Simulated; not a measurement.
**What a trial cell of Ir₄W relaxes into**

Computed with DFT PBE, scalar-relativistic, plane waves, PAW. Cutoff 420 eV, Gaussian smearing, Γ-centred meshes. Cell and atoms relax first on a coarse mesh and then on a finer one. In between, the cell is made exact in the group found at 0.06 Å. In metals the finer mesh still leaves noise of several meV/atom or more. The steps can't lower the symmetry of their start. No spin polarisation in the relaxation; trial moments died out in a coarse test.

A trial structure of Ir₄W was built thus: random cell by space group and Wyckoff sites (Fmm2, No. 42). Its size is a rough estimate.

```
CELL_PARAMETERS angstrom
0.00000 3.58990 3.95907
2.90118 0.00000 3.95907
2.90118 3.58990 0.00000
ATOMIC_POSITIONS crystal
Ir 0.31090 0.31090 0.68910
Ir 0.69617 0.14570 0.85430
Ir 0.14570 0.69617 0.30383
Ir 0.97268 0.97268 0.02732
W 0.64438 0.64438 0.35562
```

Formation energies are uncorrected and refer to the elements' standard structures at the same level.

Question: Which structure results?

Answer: The symmetry stays Fmm2 (No. 42). The volume per atom grows by 11.8 %, from 16.5 to 18.4 Å³. The shortest distance goes from 1.66 Å (Ir–Ir) to 2.42 Å (Ir–W). The energy falls by about 7.4 eV/atom (the start's value is from the coarse mesh). The end is written in a standard setting, so origin, axes and order of atoms can differ from the start's. Conventional cell: a = 4.647 Å, b = 8.867 Å, c = 8.947 Å. Ir on a site of symmetry mm2 has 2 Ir at 2.48 Å, 2 W at 2.53 Å, 1 Ir at 2.73 Å and 2 Ir at 2.91 Å; Ir on a site of symmetry m has 1 W at 2.42 Å, 3 Ir at 2.48–2.52 Å, 1 Ir at 2.71 Å and 2 Ir at 2.89 Å; Ir on a second site of symmetry mm2 is surrounded by 3 Ir at 2.71–2.73 Å, 3 W at 2.75–2.89 Å and 6 Ir at 2.89–2.91 Å; W is surrounded by 4 Ir at 2.42–2.53 Å and 3 Ir at 2.75–2.89 Å.

```
CELL_PARAMETERS angstrom
0.00000 4.43345 4.47341
2.32350 0.00000 4.47341
2.32350 4.43345 0.00000
ATOMIC_POSITIONS crystal
Ir 0.74200 0.74200 0.25800
Ir 0.34907 0.73803 0.26197
Ir 0.73803 0.34907 0.65093
Ir 0.04663 0.04663 0.95337
W 0.35445 0.35445 0.64555
```

Question: Give its energy and gap.

Answer: The formation energy is +0.50 eV/atom and the gap on the 10×10×10 mesh of the 5-atom cell is 0 eV (a metal).

A positive value: parting into the elements would lower its energy.

The last run used Gaussian smearing of 0.10 eV. These runs have no spin–orbit coupling, which can matter for Ir and W. Symmetry constrained the relaxation, so the result can be a saddle point. In all, the 4 runs took 2.4 min on 4 threads of Arm Neoverse V1 (shared host).
